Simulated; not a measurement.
This run works on a generated trial structure, not on a known crystal.

Input and command of a plane-wave DFT calculation:

```yaml
crystal:
  lattice:
    - [3.0375771275, 0.0, 0.0]
    - [0.0, 3.0375771275, 0.0]
    - [0.0, 0.0, 3.0380166583]
  atoms:
    - { symbol: Mn, position: [0.0, 0.0, 0.0], spin: 3.71 }
    - { symbol: Ir, position: [0.5, 0.5, 0.5], spin: 0.54 }
basis:
  ecutwfc: 420
kpoints:
  mp_grid: { grid: [18, 18, 18] }
hamiltonian:
  xc: pbe
scf:
  occupations: { method: gaussian, width: 0.2 }
output:
  forces: true
  stress: true
  eigenvalues: true
  populations: true
magnetization:
  spin_polarized: true
relax:
  adjacent_minimum: "off"
  f_tol: 0.001
  max_steps: 60
  cell: { stress_tol: 0.01 }
```

```bash
dft run input.yaml --threads 1 --pin off --max-ram 2560MiB --backend cpu --events-out ev --progress --plain --runs-dir out
```

Processor: Intel(R) Xeon(R) Processor @ 2.70GHz, 1 thread, on a host shared with other jobs.

Estimate time, memory and problem size.

About 4.9 min, peak memory 0.84 GiB. It solves 23 bands at 550 k points (after reduction by symmetry) with about 515 plane waves (on the last cell), in 31 SCF iterations over 4 ionic steps.
